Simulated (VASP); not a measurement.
## AlP: relaxation of cell and atoms with revPBE

Crystal: AlP.

```
Al P
1.0
     3.55923    0.00000    0.00000
     0.00000    3.55923    0.00000
     0.00000    0.00000    3.55923
Al P
1 1
Direct
  0.50000 0.50000 0.50000
  0.00000 0.00000 0.00000
```

The cell was built by a generator and needn't be a form met in nature.

| Quantity | Value |
| --- | --- |
| Program | VASP 6.6.1 |
| Task | relaxation of cell and atoms |
| Functional | revPBE |
| Potentials or basis | VASP PAW PBE potentials, release 64 (Al, P) |
| Cutoff | 600 eV |
| k mesh | 8 × 8 × 8 |
| Occupations | fermi-dirac, width 0.05 eV |
| Spin | no spin polarisation |
| Further INCAR settings | ALGO = Fast; EDIFF = 1e-06; IBRION = 2; EDIFFG = -0.01; NSW = 40; ISIF = 3 |

| Item | Value |
| --- | --- |
| Relaxed volume | 15.32 Å³/atom |
| Relaxed cell | a = 3.129 Å, b = 3.129 Å, c = 3.129 Å, α = 90.00°, β = 90.00°, γ = 90.00° |
| Space group after relaxing (to 0.05 Å) | Pm-3m (No. 221) |
| Energy gained by relaxing | 470.0 meV/atom |
| Ionic steps | 5 |
| Pressure after relaxing | -0.1 GPa |
| Band gap on the k mesh | none (metal or under the smearing width) |

Step by step:
| step | energy change (eV) | largest force (eV/Å) | pressure (GPa) | volume (Å³) |
| --- | --- | --- | --- | --- |
| 1 | 0.0000 | 0.0000 | -14.25 | 45.09 |
| 2 | -0.8846 | 0.0000 | -6.33 | 33.23 |
| 3 | -0.9397 | 0.0000 | -0.48 | 30.77 |
| 4 | -0.9399 | 0.0000 | 0.27 | 30.52 |
| 5 | -0.9400 | 0.0000 | -0.10 | 30.64 |

Final structure:
```
CELL_PARAMETERS angstrom
3.12910 0.00000 0.00000
0.00000 3.12910 0.00000
0.00000 0.00000 3.12910
ATOMIC_POSITIONS crystal
Al 0.50000 0.50000 0.50000
P 0.00000 0.00000 0.00000
```

Levels at points of the mesh, in eV from the Fermi level:
```csv
k point,band 1,band 2,band 3,band 4,band 5,band 6,band 7,band 8
"(0.00, 0.00, 0.00)",-14.11,-0.81,-0.81,-0.81,0.98,2.88,2.88,11.78
"(0.50, 0.00, 0.00)",-11.74,-8.73,0.86,0.86,4.04,5.17,5.17,5.87
"(0.50, 0.50, 0.00)",-9.67,-6.11,-6.11,-3.73,2.30,8.17,8.19,8.19
"(0.50, 0.50, 0.50)",-7.74,-3.81,-3.81,-3.81,-0.97,-0.97,-0.97,1.13
```

It took 16 s on 1 thread of Intel(R) Xeon(R) 6975P-C (Granite Rapids) (shared host), peak memory 0.16 GiB.

Caveat: the volume moved by over 15 % at a fixed basis, so the end points are rough; the PAW data sets were made with another functional, which shifts forces and pressure a little.
